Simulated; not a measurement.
input.yaml

```yaml
crystal:
  lattice:
    - [5.3919379051, 0.0, 0.0]
    - [0.0, 5.3919379051, 0.0]
    - [0.0, 0.0, 5.3919379051]
  atoms:
    - { symbol: Ga, position: [0.0, 0.0, 0.0] }
    - { symbol: Ga, position: [0.5, 0.5, 0.5] }
    - { symbol: Ga, position: [0.25, 0.0, 0.5] }
    - { symbol: Ga, position: [0.75, 0.0, 0.5] }
    - { symbol: Ga, position: [0.5, 0.25, 0.0] }
    - { symbol: Ga, position: [0.5, 0.75, 0.0] }
    - { symbol: Ga, position: [0.0, 0.5, 0.25] }
    - { symbol: Ga, position: [0.0, 0.5, 0.75] }
hamiltonian:
  xc: blyp
  pseudopotentials:
    kind: paw
    paw:
      Ga: "pseudopotentials/Ga.paw"
basis:
  ecutwfc: 420
  fft_grid_basis: typed
kpoints:
  mp_grid: { grid: [5, 5, 5], shift: [0, 0, 0] }
magnetization:
  spin_polarized: false
scf:
  occupations: { method: fermi_dirac, width: 0.1 }
relax:
  max_steps: 60
  f_tol: 0.01
  cell: {}
output:
  write_density: true
  write_potential: true
  elf: true
  volumetric_format: npy
```

Output

```
Engine: dft, x86_64-unknown-linux-gnu
Pseudopotentials: kind: paw
Pseudopotential: Ga, paw, valence charge 13, recommended cutoff 420 eV (normal) 
Functional definition: BLYP
  parameter beta = 0.0042
  parameter a = 0.04918
  parameter b = 0.132
  parameter c = 0.2533
  parameter d = 0.349
  exchange = b88_x(beta = beta)
  correlation = lyp_c(a = a, b = b, c = c, d = d)
Crystal: 8 atoms, lattice volume = 156.760 Å³
Basis set: ecut = 420 eV, 3071 PW (Γ), exchange–correlation on 80×80×80 points (8 copies of the dense FFT grid, shifted against one another)
Bands: 63, of which v1, the nominal top of the filled ones, is band 52 counted from 1 (51 counted from 0)
Symmetry: 48 space group operations
Space group: Pm-3n (ITA 223), of the structure as read, at distance tolerance 5.4e-5 Å
k-points: 10 of 125
Non-local potential: Ga, projectors of the file, l = 0: 2, l = 1: 2, l = 2: 3, l = 3: 1
PAW form: soft (Blöchl's): semilocal exchange-correlation on the pseudo side does not see the compensation charge
PAW frozen core: Ga, regenerated for the run's functional, and the local potential with it (the file was generated under x = pbe(κ = 0.804, μ = 0.2195149727645171), c = pbe(β = 0.06672455060314922))
PAW one-centre angular grid: Ga, 590 points (default); XC on 64 Gauss nodes
Initial density: superposition of atomic densities (neutral atoms: chi_scale 0, normalization atom), corrected by the library's trained network
Initial wavefunctions: pseudopotential atomic-orbital guess
Functional: x = b88, c = lyp
SCF iter   1: F=—  HF=-30341.863828 eV  |F-HF|=—  |Δ(HF+E_count)|=         —  Δρ=8.35e-3  dr2=6.64e-2  ethr=1.77e-3  ⟨swp⟩=5.5  Hψ=2138  notcnv=0  defer=1
SCF iter   2: F=—  HF=-30341.855604 eV  |F-HF|=—  |Δ(HF+E_count)|=   8.22e-3  Δρ=5.06e-3  dr2=3.06e-2  ethr=6.38e-5  ⟨swp⟩=1.2  Hψ=732  notcnv=0  defer=1
SCF iter   3: F=—  HF=-30341.854042 eV  |F-HF|=—  |Δ(HF+E_count)|=   1.56e-3  Δρ=9.34e-4  dr2=9.07e-4  ethr=2.94e-5  ⟨swp⟩=2.7  Hψ=1047  notcnv=0  defer=1
SCF iter   4: F=—  HF=-30341.853497 eV  |F-HF|=—  |Δ(HF+E_count)|=   5.45e-4  Δρ=5.09e-4  dr2=2.57e-4  ethr=8.72e-7  ⟨swp⟩=2.0  Hψ=1140  notcnv=0  defer=1
SCF iter   5: F=—  HF=-30341.853524 eV  |F-HF|=—  |Δ(HF+E_count)|=   2.64e-5  Δρ=9.88e-5  dr2=1.15e-5  ethr=2.47e-7  ⟨swp⟩=2.0  Hψ=1141  notcnv=0  defer=1
...
  atom   4  Ga     0.00000000    -0.00000000     0.00000000
  atom   5  Ga    -0.00000000    -0.00000000    -0.00000000
  atom   6  Ga     0.00000000     0.00000000     0.00000000
  atom   7  Ga     0.00000000    -0.00000000     0.00000000
  atom   8  Ga    -0.00000000     0.00000000    -0.00000000
  max |Σ_I F_I| component: 1.16e-17 eV/Å
--- Stress (GPa, compression-positive) ---
        0.017171      -0.000000      -0.000000
       -0.000000       0.017171      -0.000000
       -0.000000      -0.000000       0.017171
  P = ⅓ Tr σ = 0.0172 GPa (0.172 kbar)
--- Band table (eV; the first three rows and the last of 10) ---
  k-point 0: bands = ["-6.9313", "-6.9301", "-6.9301", "-6.8454", "-6.8454", "-6.8454", "-6.8160", "-6.8160", "-6.8020", "-6.8002", "-6.8002", "-6.8002", "-6.7882", "-6.7882", "-6.7882", "-6.7795", "-6.7329", "-6.7329", "-6.7329", "-6.7258", "-6.7258", "-6.7258", "-6.7121", "-6.7121", "-6.7120", "-6.7120", "-6.7120", "-6.7114", "-6.7114", "-6.6518", "-6.6518", "-6.6397", "-6.6397", "-6.6397", "-6.6366", "-6.6366", "-6.6366", "-6.5905", "-6.5905", "-6.5905", "-1.7760", "2.2602", "2.2602", "2.4301", "3.6999", "3.6999", "3.6999", "5.8426", "7.0727", "7.0727", "7.4342", "7.4342", "7.4342", "8.4191", "8.4191", "8.4191", "9.6083", "9.6083", "9.6083", "10.2674", "12.7879", "12.7879", "12.7879"]
  k-point 1: bands = ["-6.9300", "-6.9294", "-6.8989", "-6.8557", "-6.8384", "-6.8384", "-6.8173", "-6.8118", "-6.8087", "-6.8087", "-6.8069", "-6.8006", "-6.7888", "-6.7782", "-6.7782", "-6.7750", "-6.7481", "-6.7481", "-6.7481", "-6.7228", "-6.7194", "-6.7194", "-6.7189", "-6.7142", "-6.7074", "-6.7020", "-6.7010", "-6.7010", "-6.6968", "-6.6563", "-6.6500", "-6.6500", "-6.6447", "-6.6434", "-6.6434", "-6.6391", "-6.6367", "-6.6216", "-6.5847", "-6.5847", "-1.5875", "1.2032", "2.4275", "2.5439", "3.8728", "3.8728", "4.5735", "5.1881", "6.2925", "6.8117", "6.8117", "6.9625", "8.1512", "8.1512", "8.7946", "9.7157", "9.7889", "10.0277", "10.7853", "10.7853", "11.6707", "11.6707", "12.1810"]
  k-point 2: bands = ["-6.9283", "-6.9281", "-6.8612", "-6.8491", "-6.8282", "-6.8282", "-6.8171", "-6.8171", "-6.8136", "-6.8006", "-6.7965", "-6.7924", "-6.7916", "-6.7782", "-6.7691", "-6.7629", "-6.7629", "-6.7486", "-6.7486", "-6.7335", "-6.7335", "-6.7225", "-6.7205", "-6.7142", "-6.7085", "-6.7037", "-6.6863", "-6.6813", "-6.6813", "-6.6732", "-6.6675", "-6.6675", "-6.6604", "-6.6573", "-6.6573", "-6.6434", "-6.6379", "-6.6371", "-6.5768", "-6.5768", "-1.0204", "-0.0775", "2.8973", "3.0043", "3.9707", "4.1220", "4.3094", "4.3094", "5.7755", "5.7755", "7.4027", "7.9493", "8.3989", "8.3989", "8.4049", "10.3210", "10.3349", "10.3349", "10.8648", "11.1646", "11.8660", "11.8741", "13.0681"]
  k-point 9: bands = ["-6.8272", "-6.8272", "-6.8258", "-6.8221", "-6.8221", "-6.8141", "-6.8131", "-6.8130", "-6.8130", "-6.8080", "-6.8080", "-6.7997", "-6.7997", "-6.7870", "-6.7857", "-6.7857", "-6.7458", "-6.7444", "-6.7404", "-6.7404", "-6.7370", "-6.7300", "-6.7300", "-6.7164", "-6.7100", "-6.7090", "-6.7090", "-6.7030", "-6.7004", "-6.7004", "-6.6574", "-6.6574", "-6.6541", "-6.6541", "-6.6540", "-6.6512", "-6.6405", "-6.6405", "-6.6382", "-6.6382", "0.4890", "1.4034", "1.4034", "1.4560", "2.3202", "2.3202", "2.3876", "3.2445", "8.9828", "9.1284", "9.1284", "9.8400", "10.0949", "10.0949", "10.2959", "10.7156", "10.7156", "11.3033", "11.5611", "11.5611", "11.7947", "12.2117", "12.2117"]
--- Relaxed structure (2 steps of the walk, 2 accepted, 1 SCFs on fresh bases) ---
  F+E_penalty+E_count = -30342.14645434 eV   max|allowed force component| = 1.359e-17 eV/Å   (the final SCF, on the basis selected at the relaxed cell)
  cell:  # Å, volume = 177.6160 Å³
    - [5.621178653814764, 0.0, 7.703719777548943e-34]
    - [0.0, 5.621178653814764, 2.5679065925163143e-34]
    - [7.703719777548943e-34, 2.5679065925163143e-34, 5.621178653814764]
  atoms:
    - { symbol: Ga, position: [1.0864436900575171e-33, -4.1076501158339e-34, -4.167181276932942e-35] }
    - { symbol: Ga, position: [0.5, 0.5, 0.5] }
    - { symbol: Ga, position: [0.25, 2.083590638466471e-34, 0.5] }
    - { symbol: Ga, position: [0.7499999999999999, 6.548427720894622e-35, 0.5] }
    - { symbol: Ga, position: [0.5, 0.25, -1.8454659940703026e-34] }
    - { symbol: Ga, position: [0.5, 0.7499999999999999, -4.1671812769329424e-35] }
    - { symbol: Ga, position: [-5.56616356276043e-34, 0.5, 0.25] }
    - { symbol: Ga, position: [-9.376157873099118e-34, 0.5, 0.7499999999999999] }
```

Command:

```sh
dft run input.yaml --threads 4 --pin off --max-ram 8192MiB --backend cpu --events-out ev --progress --plain --runs-dir out
```

On 4 threads of Intel(R) Xeon(R) Platinum 8259CL CPU @ 2.50GHz (Skylake/Cascade Lake) (shared host) this took about 7 s of wall time and 25 s of CPU time, with 0.67 GiB at the peak.
